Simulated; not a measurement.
Method: DFT PBE, scalar-relativistic, plane waves, PAW. Settings: cutoff 420 eV, Γ-centred meshes spaced at most about 0.3 Å⁻¹ (2π included), Gaussian smearing. No spin polarisation.

Temperature and zero-point effects are left out.

Two relaxed structures of Zr₂TiO₆:

A.

```
CELL_PARAMETERS angstrom
-1.77783 1.77783 7.54777
1.77783 -1.77783 7.54777
1.77783 1.77783 -7.54777
ATOMIC_POSITIONS crystal
Zr 0.33540 0.33540 0.00000
Zr 0.66460 0.66460 0.00000
Ti 0.00000 0.00000 0.00000
O 0.92050 0.42050 0.50000
O 0.25000 0.75000 0.50000
O 0.57950 0.07950 0.50000
O 0.75000 0.25000 0.50000
O 0.07950 0.57950 0.50000
O 0.42050 0.92050 0.50000
```

B.

```
CELL_PARAMETERS angstrom
3.57788 0.00000 0.00000
-1.78894 3.09854 0.00000
0.00000 0.00000 8.59510
ATOMIC_POSITIONS crystal
Zr 0.33333 0.66667 0.67632
Zr 0.66667 0.33333 0.32368
Ti 0.00000 0.00000 0.00000
O 0.33333 0.66667 0.92873
O 0.66667 0.33333 0.58833
O 0.00000 0.00000 0.23618
O 0.00000 0.00000 0.76382
O 0.33333 0.66667 0.41167
O 0.66667 0.33333 0.07127
```

Question: Which arrangement of the elements on these sites is preferred, and by what margin?

Answer: B is lower, by 17 meV/atom. The two share one framework of sites and differ in which element sits where. A has Zr and Ti ordered on fluorite sites, space group I4/mmm (No. 139), 10.6 Å³/atom and a gap of 1.45 eV on its mesh; B has Zr and Ti ordered on fluorite sites, space group P-3m1 (No. 164), 10.6 Å³/atom and a gap of 1.92 eV. Counting O atoms around Ti and Zr (those within 1.25 times the shortest such distance or 1.15 times the sum of covalent radii), A and B both have Zr 8, Ti 8. In A, around Zr lie 8 O at 2.19–2.20 Å and 4 Ti at 3.53 Å; around Ti lie 8 O at 2.14 Å and 8 Zr at 3.53 Å; O on a site of symmetry 2mm is surrounded by 2 Ti at 2.14 Å, 2 Zr at 2.19 Å and 6 O at 2.40–2.57 Å; 1 more site not described. In B, Zr has 8 O at 2.17–2.27 Å and 3 Ti at 3.47 Å; Ti has 2 O at 2.03 Å, 6 O at 2.15 Å and 6 Zr at 3.47 Å; O on its first site has 3 Ti at 2.15 Å, 1 Zr at 2.17 Å and 6 O at 2.40–2.51 Å; 2 more sites not described. Both come from invented guesses. Shaken at random and relaxed again, B falls into a cell with Zr and Ti ordered on fluorite sites, space group C2 (No. 5), 10 meV/atom lower and the lowest form computed, so it is a saddle point or a shallow minimum.

Kohn–Sham gaps at this level usually fall short of measured ones. Cells without such a test can be saddle points.
